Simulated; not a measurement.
An input:

```yaml
crystal:
  lattice:
    - [-2.4496968973, 2.1027651507, 1.2949692389]
    - [2.1027651507, -2.4496968973, 1.2949692389]
    - [2.8101411206, 2.8101411206, -1.9303753683]
  atoms:
    - { symbol: Ir, position: [0.9780084481, 0.0219915519, 0.0] }
    - { symbol: Ir, position: [0.7719915519, 0.2280084481, 0.5] }
hamiltonian:
  xc: lda
  pseudopotentials:
    kind: paw
    paw:
      Ir: "pseudopotentials/Ir.paw"
basis:
  ecutwfc: 420
  fft_grid_basis: typed
kpoints:
  mp_grid: { grid: [25, 25, 15], shift: [0, 0, 0] }
magnetization:
  spin_polarized: false
scf:
  occupations: { method: fermi_dirac, width: 0.1 }
```

and its output:

```
Warning: the record states the generating functional pbe (its physics header spells it `PBE`), which answers neither for hamiltonian.xc's functional nor for the lda family's — results may be inconsistent (PPs are generated against a specific XC)
Engine: dft, aarch64-unknown-linux-gnu
Pseudopotentials: kind: paw
Pseudopotential: Ir, paw, valence charge 17, recommended cutoff 420 eV (normal) 
Functional definition: SPW92
  exchange = slater_x
  correlation = pw_c
Crystal: 2 atoms, lattice volume = 30.084 Å³
Basis set: ecut = 420 eV, 597 PW (Γ)
Bands: 21, of which v1, the nominal top of the filled ones, is band 17 counted from 1 (16 counted from 0)
Symmetry: 4 space group operations
Space group: C2/c (ITA 15), of the structure as read, at distance tolerance 3.1e-5 Å
k-points: 2444 of 9375
Non-local potential: Ir, projectors of the file, l = 0: 3, l = 1: 2, l = 2: 2, l = 3: 1
PAW form: soft (Blöchl's): semilocal exchange-correlation on the pseudo side does not see the compensation charge
PAW frozen core: Ir, regenerated for the run's functional, and the local potential with it (the file was generated under x = pbe(κ = 0.804, μ = 0.2195149727645171), c = pbe(β = 0.06672455060314922))
PAW one-centre angular grid: Ir, 590 points (default); XC on 64 Gauss nodes
Initial density: superposition of atomic densities (neutral atoms: chi_scale 0, normalization atom), corrected by the library's trained network
Initial wavefunctions: pseudopotential atomic-orbital guess
Functional: x = slater, c = lda
SCF iter   1: F=—  HF=-23325.846083 eV  |F-HF|=—  |Δ(HF+E_count)|=         —  Δρ=1.27e-2  dr2=1.37e-2  ethr=1.77e-3  ⟨swp⟩=4.5  Hψ=196736  notcnv=0
SCF iter   2: F=—  HF=-23325.845364 eV  |F-HF|=—  |Δ(HF+E_count)|=   7.19e-4  Δρ=7.07e-3  dr2=4.33e-3  ethr=4.04e-5  ⟨swp⟩=1.7  Hψ=80776  notcnv=0
SCF iter   3: F=—  HF=-23325.844770 eV  |F-HF|=—  |Δ(HF+E_count)|=   5.95e-4  Δρ=5.48e-4  dr2=4.52e-5  ethr=1.27e-5  ⟨swp⟩=1.0  Hψ=52347  notcnv=0
SCF iter   4: F=—  HF=-23325.844760 eV  |F-HF|=—  |Δ(HF+E_count)|=   9.63e-6  Δρ=8.66e-5  dr2=1.24e-6  ethr=1.33e-7  ⟨swp⟩=2.0  Hψ=73544  notcnv=0
iter 5 did not close the SCF: its close was put off for the readings that it lacked (scf_convergence_deferred on its scf_iter line)
SCF iter   5: F=-23325.844760 eV  HF=-23325.844760 eV  |F-HF|=5.75e-10  |Δ(HF+E_count)|=   2.31e-8  Δρ=1.63e-5  dr2=4.01e-8  ethr=3.65e-9  ⟨swp⟩=2.1  Hψ=72317  notcnv=0
SCF iter   6: F=-23325.844760 eV  HF=-23325.844760 eV  |F-HF|=2.40e-10  |Δ(HF+E_count)|=   4.64e-9  Δρ=2.61e-6  dr2=1.46e-9  ethr=1.18e-10  ⟨swp⟩=1.0  Hψ=117993  notcnv=0
SCF 1 converged in 6 iterations: F = -23325.844760 eV  dr2 = 1.46e-9
SCF converged after 6 iterations
Free energy (F): -23325.844760 eV
Harris-Foulkes:  -23325.844760 eV  (|F-HF|=2.40e-10)
Internal energy: -23325.780867 eV  (E = F + TS)
E sigma→0 (E₀):  -23325.812813 eV
Entropy (-TS):   -0.063893 eV (-31.947 meV/atom)
Fermi energy:    23.229306 eV
--- Per-component energies (eV) ---
  E_band       = -236.046092
  E_kinetic    = 1248.030359
  E_local      = -2399.868035  (includes V_loc(G=0)·N_el)
  E_nonlocal   = 161.389755
  E_hartree    = 915.662156
  E_xc         = -532.652260
  E_vxc        = -599.516080  (∫ρ·V_xc dr)
  E_paw        = -17907.174700  (= ΣΔE_a)
  E_vpaw       = -477.405664  (= ΣTr[D̂ρ^β])
  E_aug_tail   = 0.000115  (compensation charges beyond the density's cutoff)
  E_ewald      = -4811.991461
  E_core_change = 0.823204  (= ΣΔE_core)
  E_smearing   = -0.063893  (= −TS)
  E_closure    = 0.000000  (closes the sum)
  Σ components = -23325.844760   (vs F -23325.844760, Δ=0.00e0)
```

The run behind this (2 atoms in its input) needed 24 s of wall time on 2 threads of Arm Neoverse V2. The host was shared, so the time is rough. The program was a development build.
